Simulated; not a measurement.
# Band structure of YbI2

```xyz
3
Lattice="4.5008 0.0000 0.0000 -2.2504 3.8978 0.0000 0.0000 0.0000 7.8721" Properties=species:S:1:pos:R:3 pbc="T T T"
Yb    0.0000    0.0000    0.0000
I     0.0000    2.5986    1.7848
I     2.2504    1.2993    6.0873
```

Atoms are numbered in the order listed.

Conventional cell: a = 4.501 Å, b = 4.501 Å, c = 7.872 Å, α = 90.00°, β = 90.00°, γ = 120.00°. Yb (atom 1) is surrounded by 6 I at 3.15 Å. I (atom 2) has 3 Yb at 3.15 Å as nearest neighbours.

The structure comes from a relaxation in the same program, started in the CdI2 type, and has space group P-3m1. Whether it is a known phase or the ground state wasn't checked.

Where the f shell is localised, expect the real compound to differ from this run without U.

No spin–orbit coupling, which matters for the heavy atoms here.

These are results of DFT, PBE, all-electron LAPW, scalar-relativistic, not measurements.

Sampling and basis: a Γ-centred 9×9×5 k mesh, Fermi–Dirac smearing of 0.05 eV, basis error target 0.5 meV/atom, no spin polarisation.

Points in fractions of the reciprocal vectors of this cell: Γ (0, 0, 0), M (0.5, 0, 0), K (0.333, 0.333, 0), A (0, 0, 0.5), L (0.5, 0, 0.5), H (0.333, 0.333, 0.5). The path joins them by straight lines in the order Γ–M–K–Γ–A–L–H–A–L; legs that retrace an earlier one aren't tabulated. Energies are in eV from the top of the valence band.

**Question.** Metal or insulator at this level of theory?

**Answer.** An insulator or semiconductor: gap 0.96 eV, indirect from Γ to M (0.5, 0, 0) (the direct gap is only 0.03 eV larger).

**Question.** Tabulate bands 40 to 45, counted from the lowest band of the run, along the path.

**Answer.** 
| k (1/Å) | point | band 40 | band 41 | band 42 | band 43 | band 44 | band 45 |
| --- | --- | --- | --- | --- | --- | --- | --- |
| 0.00 | Γ | -0.01 | 0.00 | 0.00 | 1.16 | 2.17 | 2.17 |
| 0.20 |  | -0.03 | -0.02 | -0.01 | 1.59 | 2.00 | 2.34 |
| 0.40 |  | -0.07 | -0.04 | -0.03 | 1.41 | 2.37 | 2.92 |
| 0.60 |  | -0.07 | -0.06 | -0.03 | 1.08 | 2.75 | 3.06 |
| 0.81 | M | -0.07 | -0.06 | -0.03 | 0.96 | 2.56 | 3.15 |
| 0.92 |  | -0.07 | -0.06 | -0.05 | 1.14 | 2.57 | 3.12 |
| 1.04 |  | -0.07 | -0.07 | -0.06 | 1.58 | 2.58 | 3.07 |
| 1.15 |  | -0.07 | -0.07 | -0.07 | 2.06 | 2.57 | 2.97 |
| 1.27 | K | -0.07 | -0.07 | -0.07 | 2.22 | 2.75 | 2.75 |
| 1.50 |  | -0.07 | -0.07 | -0.06 | 2.15 | 2.25 | 2.93 |
| 1.74 |  | -0.06 | -0.06 | -0.05 | 1.97 | 2.04 | 2.67 |
| 1.97 |  | -0.04 | -0.03 | -0.02 | 1.74 | 1.98 | 2.16 |
| 2.20 | Γ | -0.01 | 0.00 | 0.00 | 1.16 | 2.17 | 2.17 |
| 2.30 |  | -0.01 | 0.00 | 0.00 | 1.25 | 2.17 | 2.17 |
| 2.40 |  | -0.02 | 0.00 | 0.00 | 1.42 | 2.16 | 2.16 |
| 2.50 |  | -0.02 | 0.00 | 0.00 | 1.55 | 2.15 | 2.15 |
| 2.60 | A | -0.02 | 0.00 | 0.00 | 1.59 | 2.15 | 2.15 |
| 2.80 |  | -0.03 | -0.03 | -0.02 | 1.76 | 2.20 | 2.38 |
| 3.00 |  | -0.07 | -0.05 | -0.03 | 1.40 | 2.65 | 2.89 |
| 3.21 |  | -0.07 | -0.06 | -0.03 | 1.10 | 2.55 | 2.81 |
| 3.41 | L | -0.07 | -0.05 | -0.03 | 1.00 | 2.32 | 2.88 |
| 3.52 |  | -0.07 | -0.06 | -0.04 | 1.16 | 2.44 | 2.92 |
| 3.64 |  | -0.07 | -0.07 | -0.06 | 1.55 | 2.74 | 2.97 |
| 3.76 |  | -0.07 | -0.07 | -0.07 | 2.03 | 2.82 | 2.83 |
| 3.87 | H | -0.07 | -0.07 | -0.07 | 2.55 | 2.56 | 2.56 |
| 4.11 |  | -0.07 | -0.07 | -0.07 | 2.03 | 2.23 | 3.07 |
| 4.34 |  | -0.06 | -0.06 | -0.05 | 1.81 | 2.12 | 3.00 |
| 4.57 |  | -0.04 | -0.03 | -0.02 | 1.95 | 1.95 | 2.60 |
| 4.80 | A | -0.02 | 0.00 | 0.00 | 1.59 | 2.15 | 2.15 |

Run time: the run behind this (3 atoms in its input) took 78 s of wall time on one thread (processor not recorded). Command: `dft run input.yaml --threads 1 --pin off --max-ram 3072MiB --backend cpu --events-out ev --progress --plain --runs-dir out`. The program was a development build.
